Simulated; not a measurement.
A relaxed cell of Sb2O5 is given with its symmetry left out. The cell was found from a structure generator's guess, not taken from experiment.

These are results of an electronic-structure code, DFT PBE, scalar-relativistic, plane waves, PAW, not measurements. Cutoff 420 eV, Γ-centred mesh, Gaussian smearing, no spin polarisation.

```
CELL_PARAMETERS angstrom
4.76492 -2.44697 0.00000
4.76492 2.44697 0.00000
-1.71744 0.00000 4.63720
ATOMIC_POSITIONS crystal
Sb 0.69317 0.70523 0.20559
Sb 0.29477 0.30683 0.79441
O 0.37488 0.93812 0.88505
O 0.53372 0.09434 0.46952
O 0.06188 0.62512 0.11495
O 0.90566 0.46628 0.53048
O 0.63600 0.36400 0.00000
```

Formation energies are uncorrected and refer to the elements' standard structures at the same level (O₂ as a molecule).

Problem. Find its symmetry and describe it.

Solution. C2 (No. 5). Conventional cell: a = 9.530 Å, b = 4.894 Å, c = 4.945 Å, β = 110.3°. Sb is surrounded by 5 O at 1.93–2.01 Å; O on a site of symmetry 1 has 2 Sb at 1.93–2.01 Å; around O on a second site of symmetry 1 lie 2 Sb at 1.93–1.99 Å; around O on a site of symmetry 2 lie 2 Sb at 1.94 Å.

Problem. What is its formation energy per atom?

Solution. −1.088 eV/atom. A negative formation energy is needed for stability but isn't enough: competing phases decide.

Problem. Is it a metal?

Solution. No, the gap on the 6×6×6 mesh is 1.10 eV.

The last run used a 6×6×6 mesh for its 7-atom cell and Gaussian smearing of 0.02 eV. These runs have no spin–orbit coupling, which can matter for Sb. Kohn–Sham gaps at this level usually fall short of measured ones. The missing spin–orbit coupling can work the other way here. This cell was reached by moving the atoms of another relaxed cell at random and relaxing again, last within the group found; it had no such test of its own.

Wall-clock times with 7 atoms in the input, where recorded: PBE single point, 11 s; PBE cell relaxation, 2.6 min. They ran on one thread of Arm Neoverse V1. Launch command: `dft run input.yaml --threads 1 --pin off --max-ram 2560MiB --backend cpu --events-out ev --progress --plain --runs-dir out`. Each time covers all that its run computed. The hosts were shared with other jobs. The program was a development build.
